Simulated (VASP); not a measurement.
The system is TiBr3.

```xyz
8
Lattice="3.2109 1.8538 6.5280 -3.2109 1.8538 6.5280 0.0000 -3.7076 6.5280" Properties=species:S:1:pos:R:3 pbc="T T T"
Ti    0.0000    0.0000    6.5302
Ti    0.0000    0.0000   13.0538
Br   -2.0909    0.0888   11.5442
Br    0.9686   -1.8552   11.5442
Br    1.1223    1.7664   11.5442
Br   -1.1223   -1.7664    8.0398
Br   -0.9686    1.8552    8.0398
Br    2.0909   -0.0888    8.0398
```

The cell was built by a generator and needn't be a form met in nature.

| Property | Result |
| --- | --- |
| Program | VASP 6.6.1 |
| Task | relaxation of cell and atoms |
| Functional | PBE |
| Potentials or basis | VASP PAW PBE potentials, release 64 (Ti_sv, Br) |
| Cutoff | 520 eV |
| k mesh | 6 × 6 × 6 |
| Occupations | gaussian, width 0.1 eV |
| Spin | no spin polarisation |

At the start: pressure 0.3 GPa; volume 29.14 Å³/atom.

**Question.** How do energy, volume and symmetry change on relaxing?

**Answer.** Over 18 steps the energy falls by 3.0 meV/atom and the volume is 31.27 Å³/atom (+7.3 %); space group R-3 (No. 148, to 0.05 Å).

The path:
| step | energy change (eV) | largest force (eV/Å) | pressure (GPa) | volume (Å³) |
| --- | --- | --- | --- | --- |
| 1 | 0.0000 | 0.0209 | 0.25 | 233.14 |
| 2 | -0.0020 | 0.0645 | -0.05 | 234.70 |
| 3 | -0.0020 | 0.0721 | -0.07 | 234.91 |
| 4 | -0.0042 | 0.0690 | -0.05 | 235.36 |
| 5 | -0.0094 | 0.0612 | 0.01 | 236.71 |
| 6 | -0.0139 | 0.0565 | 0.18 | 239.36 |
| 7 | -0.0161 | 0.0565 | 0.09 | 240.72 |
| 8 | -0.0199 | 0.0693 | -0.18 | 244.82 |
| 9 | -0.0202 | 0.0767 | -0.25 | 246.10 |
| 10 | -0.0220 | 0.0458 | -0.15 | 246.72 |
| 11 | -0.0231 | 0.0076 | 0.01 | 247.73 |
| 12 | -0.0231 | 0.0072 | 0.01 | 247.87 |
| 13 | -0.0233 | 0.0070 | 0.03 | 248.28 |
| 14 | -0.0236 | 0.0077 | 0.04 | 249.10 |
| 15 | -0.0234 | 0.0138 | 0.08 | 250.74 |
| 16 | -0.0236 | 0.0104 | 0.05 | 249.75 |
| 17 | -0.0235 | 0.0203 | -0.08 | 250.90 |
| 18 | -0.0236 | 0.0039 | 0.00 | 250.17 |

Final structure:
```
CELL_PARAMETERS angstrom
3.20889 1.85265 7.01362
-3.20889 1.85265 7.01362
0.00000 -3.70531 7.01362
ATOMIC_POSITIONS crystal
Ti 0.33330 0.33330 0.33330
Ti 0.66670 0.66670 0.66670
Br 0.27653 0.92808 0.57933
Br 0.57933 0.27653 0.92808
Br 0.92808 0.57933 0.27653
Br 0.07192 0.42067 0.72347
Br 0.42067 0.72347 0.07192
Br 0.72347 0.07192 0.42067
```

Timing: the PBE cell relaxation behind this (8 atoms in its input) needed 31 min of wall time on 4 MPI ranks of Intel Xeon Platinum 8488C (Sapphire Rapids). Command: `mpirun -np 4 vasp_std > vasp.out`. The host was shared with other jobs.
